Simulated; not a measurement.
**Two runs on Sb**

The cell was built from the bcc type and relaxed in the same program, and has space group Im-3m; it needn't be a known or the stable phase.

First run: DFT, PBE, all-electron LAPW, non-relativistic.

Command: `dft run input.yaml --threads 1 --pin off --max-ram 2048MiB --backend cpu --events-out ev --progress --plain --runs-dir out` The run took about 13 s on 1 thread of a shared machine.

```yaml
crystal:
  lattice:
    - [-1.8959232765, 1.8959232765, 1.8959232765]
    - [1.8959232765, -1.8959232765, 1.8959232765]
    - [1.8959232765, 1.8959232765, -1.8959232765]
  atoms:
    - { symbol: Sb, position: [0.0, 0.0, 0.0] }
kpoints:
  mp_grid: { grid: [17, 17, 17] }
  band_path:
    path:
      - [0.0, 0.0, 0.0]
      - [0.5, -0.5, 0.5]
      - [0.0, 0.0, 0.5]
      - [0.0, 0.0, 0.0]
      - [0.25, 0.25, 0.25]
      - [0.5, -0.5, 0.5]
      - [0.25, 0.25, 0.25]
      - [0.0, 0.0, 0.5]
    npoints: 5
scf:
  occupations: { method: fermi_dirac, width: 0.05 }
hamiltonian:
  xc: pbe
  pseudopotentials:
    kind: all_electron
    lapw: { basis_error: 0.0005 }
    relativity: none
output:
  forces: true
  stress: true
  eigenvalues: true
```

Result: converged; pressure -0.24 GPa; 7 SCF iterations.

Spin–orbit coupling is left out, though it moves levels of the heavy atoms by tenths of an eV or more.

The input is then changed:

```diff
@@ -21,10 +21,12 @@
 scf:
   occupations: { method: fermi_dirac, width: 0.05 }
+  lower_state_search: light
 hamiltonian:
-  xc: pbe
+  xc: r2scan
   pseudopotentials:
     kind: all_electron
     lapw: { basis_error: 0.0005 }
     relativity: none
+  dispersion: d4
 output:
   forces: true
```

Question: Predict the outcome of the changed run.

Answer: It converged; pressure -1.78 GPa; 8 SCF iterations.
